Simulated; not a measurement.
Level of theory: DFT PBE, scalar-relativistic, plane waves, PAW. Settings: cutoff 420 eV, Γ-centred meshes spaced at most about 0.3 Å⁻¹, and about 0.25 Å⁻¹ or finer for metals (2π included), Gaussian smearing. No spin polarisation.

Temperature and zero-point effects are left out.

Two relaxed structures of Zr₂Ge₂W:

A. Space group R-3m (No. 166), trigonal, a = 4.426 Å, c = 19.601 Å. Zr is surrounded by 3 W at 2.78 Å, 4 Ge at 2.82–2.97 Å and 3 Zr at 3.38 Å; Ge is surrounded by 1 W at 2.61 Å, 4 Zr at 2.82–2.97 Å and 3 Ge at 2.87 Å; W has 2 Ge at 2.61 Å and 6 Zr at 2.78 Å.

B. Space group P-6m2 (No. 187), hexagonal, a = 4.484 Å, c = 5.876 Å. Zr has 1 Zr at 2.84 Å, 3 W at 2.95 Å, 6 Ge at 3.00 Å and 1 Zr at 3.03 Å; around Ge on its first site lie 3 Ge at 2.59 Å and 6 Zr at 3.00 Å; Ge on its second site has 3 Ge at 2.59 Å, 2 W at 2.94 Å and 6 Zr at 3.00 Å; around W lie 2 Ge at 2.94 Å and 6 Zr at 2.95 Å.

Question: Which is lower in energy, and by how much?

Answer: A is lower, by 0.37 eV/atom. A has space group R-3m (No. 166), 22.2 Å³/atom and no gap on its mesh; B has space group P-6m2 (No. 187), 20.5 Å³/atom and no gap. Counting Ge atoms around W and Zr (those within 1.25 times the shortest such distance or 1.15 times the sum of covalent radii, 1.27 where that leaves under three), A has Zr 4, W 2 and B has Zr 6, W 2. B holds Ge–Ge nets (shortest 2.59 Å); in A the shortest Ge–Ge distance is 2.87 Å, near bonding range too. The lower one is the more open, so pressure narrows the difference. Even the lower one lies +0.05 eV/atom against the reference forms of the elements (uncorrected), so neither is stable at this level. Both come from invented guesses.

These runs have no spin–orbit coupling, which can matter for W. Cells relaxed within their symmetry can be saddle points.
